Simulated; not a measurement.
## Ta3B2N: competing structures

Method: DFT PBE, scalar-relativistic, plane waves, PAW. All cells share a 420 eV cutoff and Γ-centred k meshes spaced at most about 0.3 Å⁻¹ (about 0.25 or finer for metals, 2π included). No spin polarisation.

Formation energies are uncorrected and refer to the elements' standard structures at the same level (N₂ as a molecule).

These are static total energies at zero pressure. The comparison covers the computed candidates alone. Spin–orbit coupling, which can matter for Ta, is left out.

Invented guesses were relaxed alike, and ends that match in structure were merged. ΔE counts from the first row. Coordination counts B or N atoms around Ta (for each partner element, those within 1.25 times its shortest distance or 1.15 times the sum of covalent radii, where it is the nearest in units of that sum or under 1.3; a plus sign parts groups by distance over the sum of covalent radii; a slash parts the counts of unlike sites). The ends were matched against large subsets of the Crystallography Open Database and the Materials Project, so a missing match doesn't prove that a structure is unreported.

| # | reached from | type and space group | atoms | Å³/atom | coordination | ΔE (meV/atom) | gap on mesh (eV) | in databases |
| --- | --- | --- | --- | --- | --- | --- | --- | --- |
| 1 | Li2GaCu3 type (R-3m) | R-3m (No. 166) | 6 | 12.3 | Ta 4+4 | 0 | 0.00 | no match |
| 2 | random cell | P4/mmm (No. 123) | 6 | 13.2 | Ta 4/1+1+4 | 470 | 0.00 | no match |
| 3 | random cell | P6/mmm (No. 191) | 6 | 14.5 | Ta 4+2 | 687 | 0.00 | no match |
| 4 | LuB2Ru3 type (P6/mmm) | P6/mmm (No. 191) | 6 | 14.9 | Ta 4 | 1066 | 0.00 | no match |

The lowest: Space group R-3m (No. 166), trigonal, a = 5.604 Å, c = 8.156 Å. Ta has 2 N at 2.11 Å, 2 B at 2.48 Å, 4 Ta at 2.80 Å and 4 B at 2.93 Å; B is surrounded by 1 B at 1.69 Å and 3 Ta at 2.48 Å; N is surrounded by 6 Ta at 2.11 Å. Its energy over the elements is −0.12 eV/atom. A negative formation energy is needed for stability but isn't enough: competing phases decide. An observed structure of this formula, if there is one, may be missing.

```
Ta B N
1.0
     2.80175    1.61759    2.71866
    -2.80175    1.61759    2.71866
     0.00000   -3.23518    2.71866
Ta B N
3 2 1
Direct
  0.00000 0.50000 0.00000
  0.50000 0.00000 0.00000
  0.00000 0.00000 0.50000
  0.60350 0.60350 0.60350
  0.39649 0.39649 0.39649
  0.00000 0.00000 0.00000
```

The second: Space group P4/mmm (No. 123), tetragonal, a = 3.020 Å, c = 8.708 Å. Ta on a site of symmetry 4mm has 1 N at 1.97 Å, 1 B at 2.38 Å, 4 B at 2.91 Å and 8 Ta at 3.02–3.20 Å; Ta on a site of symmetry 4/mmm is surrounded by 4 B at 2.14 Å and 12 Ta at 3.02–3.20 Å; B on its first site has 4 Ta at 2.14 Å and 2 Ta at 2.38 Å; around N lie 2 Ta at 1.97 Å and 4 B at 2.14 Å; 1 more site not described. Counting B or N atoms around Ta, the first has Ta 4+4 and the second has Ta 4/1+1+4. The first holds B–B pairs (shortest 1.69 Å); in the second the shortest B–B distance is 3.02 Å. Cells relaxed within their symmetry can be saddle points.

```
Ta B N
1.0
     3.02045    0.00000    0.00000
     0.00000    3.02045    0.00000
     0.00000    0.00000    8.70835
Ta B N
3 2 1
Direct
  0.00000 0.00000 0.22643
  0.00000 0.00000 0.77357
  0.50000 0.50000 0.50000
  0.00000 0.00000 0.50000
  0.50000 0.50000 0.00000
  0.00000 0.00000 0.00000
```

Some types were kept out of the candidates beforehand, so the set may lack a known form.
